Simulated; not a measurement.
**Slab of bcc Pb (211), 5 layers**

The slab is cut from the bcc crystal, which needn't be the stable phase, as relaxed on PAW files (32.00 Å³/atom), with 16 Å of vacuum and a dipole correction:

```yaml
crystal:
  lattice:
    - [3.46419, 0.00000, 0.00000]
    - [0.00000, 5.65701, 0.00000]
    - [0.00000, 0.00000, 22.53210]
  atoms:
    - { symbol: Pb, position: [0.16667, 0.00000, 0.35505] }
    - { symbol: Pb, position: [0.83333, 0.50000, 0.42752] }
    - { symbol: Pb, position: [0.50000, 0.00000, 0.50000] }
    - { symbol: Pb, position: [0.16667, 0.50000, 0.57248] }
    - { symbol: Pb, position: [0.83333, 0.00000, 0.64495] }
```

Computed with an electronic-structure code; functional PBE, scalar-relativistic. Settings: a Γ-centred 11×7×1 k mesh, Fermi–Dirac smearing of 0.05 eV, no spin polarisation. Methods: LAPW: all electrons, basis error target 1 meV/atom; PAW: frozen-core files, cutoff 420 eV.

The bulk energy comes from a cell in the slab's orientation on a 11×7×4 mesh. The surface energy is (E(slab) − N·E(bulk))/2A at zero smearing, the mean of both faces; thin slabs carry quantum-size effects.

Spin–orbit coupling is left out, which matters for the heavy atoms. The cell is 1×1, so reconstructions are forbidden, and in slabs of four or five layers the relaxations can be far larger than at a real surface.

Task: As cut, the LAPW slab lies 0.909 eV above 5 atoms of bulk. What surface energy is that?

Result: Over two faces of 19.60 Å² it is 23.2 meV/Å², and times 16.02 J/m² per eV/Å² that gives γ = 0.371 J/m².

```
method  γ as cut (J/m²)  γ relaxed (J/m²)  Φ as cut (eV)  Φ relaxed (eV)
  LAPW            0.371                 ?           3.63            3.59
```

Task: Give the missing entry: row "LAPW", column "γ relaxed (J/m²)".

Result: 0.264.

Task: How do the spacings between the planes relax?

Result: From the bottom face up: d12 -16.1 % of 1.633 Å, d23 +6.3 % of 1.633 Å, d34 +6.3 % of 1.633 Å, d45 -16.1 % of 1.633 Å.

Task: What changes if relativity is switched off, at the same positions?

Result: LAPW then gives: no gap, work function 3.87 eV.

Task: What changes if the images along the normal are cut off in place of the dipole correction?

Result: LAPW then gives: no gap, work function 3.59 eV; PAW: no gap, work function 3.59 eV.

Cost: 9 timed runs behind this (inputs of 5 to 6 atoms) needed 10 s to 2 min of wall time each (median 66 s), on 2 threads of Intel Xeon 6975P-C (Granite Rapids). Launch command: `dft run input.yaml --threads 2 --pin off --max-ram 4096MiB --backend cpu --events-out ev --progress --plain --runs-dir out`. The hosts were shared, so the times are rough. The program was a development build.
